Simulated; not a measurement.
Computed properties of TaC

```xyz
4
Lattice="3.7253 0.0000 0.0000 -1.8627 3.2262 0.0000 0.0000 0.0000 4.3914" Properties=species:S:1:pos:R:3 pbc="T T T"
Ta    0.0000    2.1508   -0.2723
Ta    1.8627    1.0754    1.9234
C     0.0000    2.1508    1.9234
C     1.8627    1.0754    4.1192
```

Atom numbers follow the list: Ta1, Ta2, C3, C4.

The structure comes from a relaxation in the same program, started in the wurtzite type, and has space group P6_3/mmc. Whether it is a known phase or the ground state wasn't checked. The relaxation left the symmetry of that type.

No spin–orbit coupling, which matters for the heavy atoms here.

Levels of theory: DFT, PBE, all-electron LAPW, scalar-relativistic; DFT, PBE, PAW with the program's default frozen-core files, scalar-relativistic.

For LAPW: a Γ-centred 11×11×6 k mesh, Fermi–Dirac smearing of 0.03 eV, basis error target 0.5 meV/atom, no spin polarisation. PAW takes a cutoff of 420 eV at this cell. The runs share mesh, smearing and spin set-up. Values come from LAPW unless marked.

```
Density of states at the Fermi level (0.2 eV bin) : 1.80 states/eV per cell
Volume per atom                                   : 13.19 Å³
```

Task: Stress xx, yy, zz (compression positive): what does the calculation give?

Result: -0.09, -0.09, -0.14 GPa.

Task: Give the computed value. Bader charges (from the PAW run).

Result: Ta1 +1.85, C3 -1.85 e.

Task: Give the computed value. Löwdin charges (with 0.10 e of the cell spilling out of the atomic basis, so their sizes and signs hang on that basis).

Result: Ta1 0.81, C3 -0.76 e.

Task: Give the computed value. Pressure at this cell.

Result: -0.11 GPa.

Task: Give the computed value. Band gap.

Result: none: bands cross the Fermi level, a metal.

Cost: of two timed runs behind this (inputs of 4 atoms), the shorter took 40 s of wall time and the longer 1.9 min, on one thread (processor not recorded). The program was a development build.
